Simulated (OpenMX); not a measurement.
An input for OpenMX 3.8.5 (CuSe):

Contents of run.py:

```python
from ase.io import read
from ase.calculators.openmx import OpenMX

atoms = read('POSCAR')

def calculator():
    omx = OpenMX(
        label='CuSe',
        command='openmx',
        nohup=True,
        xc='GGA-PBE',
        kpts=(5, 5, 3),
        system_currentdirectory='./',
        data_path='./DFT_DATA13',
        level_of_fileout=0,
        definition_of_atomic_species=[['Cu', 'Cu6.0H-s2p2d1', 'Cu_PBE13H'], ['Se', 'Se7.0-s3p2d1', 'Se_PBE13']],
        hubbard_u_values=[['Cu', '1s', '0.0', '2s', '0.0', '1p', '0.0', '2p', '0.0', '1d', '4.5'], ['Se', '1s', '0.0', '2s', '0.0', '3s', '0.0', '1p', '0.0', '2p', '0.0', '1d', '0.0']],
        atoms_speciesandcoordinates_unit='Ang',
        atoms_speciesandcoordinates=[['1', 'Cu', '0', '0', '0', 9.8, 9.2, 'on'], ['2', 'Cu', '0', '0', '0', 9.35, 9.65, 'on'], ['3', 'Se', '0', '0', '0', 3.0, 3.0, 'off'], ['4', 'Se', '0', '0', '0', 3.0, 3.0, 'off']],
        scf_spinpolarization='on',
        scf_hubbard_u=True,
        scf_hubbard_occupation='dual',
        scf_electronictemperature=580.226,
        scf_energycutoff=500.0,
        scf_maxiter=120,
        scf_eigenvaluesolver='band',
        scf_mixing_type='rmm-diisk',
        scf_init_mixing_weight=0.01,
        scf_min_mixing_weight=0.001,
        scf_max_mixing_weight=0.2,
        scf_mixing_history=40,
        scf_mixing_startpulay=15,
        scf_criterion=1e-07,
        dos_fileout=True,
        dos_erange=(-25.0, 15.0),
        dos_kgrid=(6, 6, 4),
    )
    return omx

atoms.calc = calculator()
print('forces_eV_A', atoms.get_forces().round(6).tolist())
print('energy_eV', round(atoms.get_potential_energy(), 6))
```

The input POSCAR:

```
CuSe
1.0
    4.1833550200      0.0000000000      0.0000000000
   -2.0916775100      3.6228917200      0.0000000000
    0.0000000000      0.0000000000      6.8513696600
Cu Se
2 2
Direct
    0.6666666667      0.3333333333      0.0000000000
    0.3333333333      0.6666666667      0.5000000000
    0.6666666667      0.3333333333      0.6252000000
    0.3333333333      0.6666666667      0.1252000000
```

Potentials or basis: OpenMX 2013 PBE set, Cu6.0H-s2p2d1, Se7.0-s3p2d1, grid cutoff 500 Ry.

The run is started by

```bash
$ python run.py > run.log
```

Problem. How does this run end?

Solution. The run stopped without a result. It printed:

Output:

```text
tor()
                 ^^^^^^^^^^^^
  File "<dir>", line 7, in calculator
  File "<dir>", line 99, in __init__
  File "<dir>", line 1097, in __init__
  File "<dir>", line 674, in __init__
  File "<dir>", line 457, in set
  File "<dir>", line 245, in equal
  File "<dir>", line 2167, in shape
ValueError: setting an array element with a sequence. The requested array has an inhomogeneous shape after 1 dimensions. The detected shape was (2,) + inhomogeneous part.
```

Run time: the OpenMX run behind this (4 atoms in its input) lasted 0.45 s of wall time on one thread of Arm Neoverse V2. The host was shared, so the time is rough.
